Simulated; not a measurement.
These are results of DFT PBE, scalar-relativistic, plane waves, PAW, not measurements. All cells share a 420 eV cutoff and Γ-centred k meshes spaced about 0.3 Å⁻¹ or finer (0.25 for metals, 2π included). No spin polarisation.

All energies are static (0 K, no zero-point motion).

Two relaxed structures of In7W:

A. Space group P-6m2 (No. 187), hexagonal, a = 6.319 Å, c = 5.404 Å. Around In on a site of symmetry mm2 lie 10 In at 3.14–3.28 Å and 2 W at 3.16 Å; In on a second site of symmetry mm2 is surrounded by 10 In at 3.06–3.28 Å and 2 W at 3.23 Å; In on a site of symmetry -6m2 has 12 In at 3.16–3.25 Å; W has 12 In at 3.16–3.23 Å.

B. Space group P4/mmm (No. 123), tetragonal, a = 3.143 Å, c = 19.970 Å. In on a site of symmetry 4mm has 4 W at 2.97 Å, 4 In at 3.14 Å and 4 In at 3.44 Å; around In on a second site of symmetry 4mm lie 4 In at 3.14 Å and 8 In at 3.44–3.50 Å; In on a third site of symmetry 4mm is surrounded by 4 In at 3.14 Å and 8 In at 3.49–3.50 Å; In on a site of symmetry 4/mmm is surrounded by 4 In at 3.14 Å and 8 In at 3.49 Å; around W lie 8 In at 2.97 Å and 4 W at 3.14 Å.

Question: Which would you expect to be lower, and how large is the difference?

Answer: B is lower, by 119 meV/atom. A has In and W ordered on hcp sites, space group P-6m2 (No. 187), 23.4 Å³/atom and no gap on its mesh; B has In and W ordered on fcc sites, space group P4/mmm (No. 123), 24.7 Å³/atom and no gap. Counting all near atoms (those within 1.25 times the shortest distance at each site; a plus sign parts nearer from farther groups; a slash parts the counts of unlike sites), A has In 12, W 12 and B has In 12/4+8, W 12. The lower one is the more open, so pressure narrows the difference. Even the lower one lies +0.28 eV/atom against the reference forms of the elements (uncorrected), so neither is stable at this level. Both come from trial cells of a structure search, whose lowest cell (P4/nmm, 25.6 Å³/atom) lies 171 meV/atom below the lower of the two.

These runs have no spin–orbit coupling, which can matter for W. Cells relaxed within their symmetry can be saddle points. Some structure types and database cells were kept out of the candidates from the start, so a known form may be missing.

Cost: 3 of the runs behind this (PBE cell relaxation; inputs of 8 to 16 atoms) took 2.1 to 10 min of wall time each, on one thread of Intel Xeon Platinum 8488C (Sapphire Rapids). Launch command: `dft run input.yaml --threads 1 --pin off --max-ram 2560MiB --backend cpu --events-out ev --progress --plain --runs-dir out`. The hosts were shared with other jobs. The program was a development build.
